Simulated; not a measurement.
Method: DFT PBE, scalar-relativistic, plane waves, PAW. All cells share a 420 eV cutoff and Γ-centred k meshes spaced at most about 0.3 Å⁻¹ (about 0.25 or finer for metals, 2π included). No spin polarisation.

Temperature and zero-point effects are left out.

Task: Which of these relaxed structures of Al₃Ge₂Ru is the lowest in energy?
A. Space group P-6m2 (No. 187), hexagonal, a = 4.573 Å, c = 5.514 Å. Al on its first site has 3 Al at 2.64 Å, 2 Ru at 2.76 Å and 6 Ge at 3.00 Å; around Al on its second site lie 3 Ru at 2.64 Å, 2 Al at 2.76 Å and 6 Ge at 2.96 Å; Ge has 2 Ge at 2.68–2.83 Å, 9 Al at 2.96–3.00 Å and 3 Ru at 2.96 Å; Ru has 5 Al at 2.64–2.76 Å and 6 Ge at 2.96 Å; 1 more site not described.
B. Space group P6/mmm (No. 191), hexagonal, a = 5.042 Å, c = 4.742 Å. Al has 4 Al at 2.52 Å and 4 Ge at 2.78 Å; Ge is surrounded by 6 Al at 2.78 Å, 3 Ru at 2.91 Å and 3 Ge at 2.91 Å; around Ru lie 6 Ge at 2.91 Å.

Result: A. The other, B, lies 0.32 eV/atom higher. Counting Ge atoms around Al and Ru (those within 1.25 times the shortest such distance or 1.15 times the sum of covalent radii; the shortest distance is added where it is long for a bond): A has Al 6 from 3.0 Å, Ru 6; B has Al 4, Ru 6. Both come from invented guesses. The lowest form computed isn't among them: it has space group P4mm (No. 99), 16.9 Å³/atom and lies 0.32 eV/atom below the best shown. Even the lowest of the cells shown lies +0.19 eV/atom against the elements.

Cells relaxed within their symmetry can be saddle points. Some candidate types were left out of the draw beforehand, so a known form may be missing.
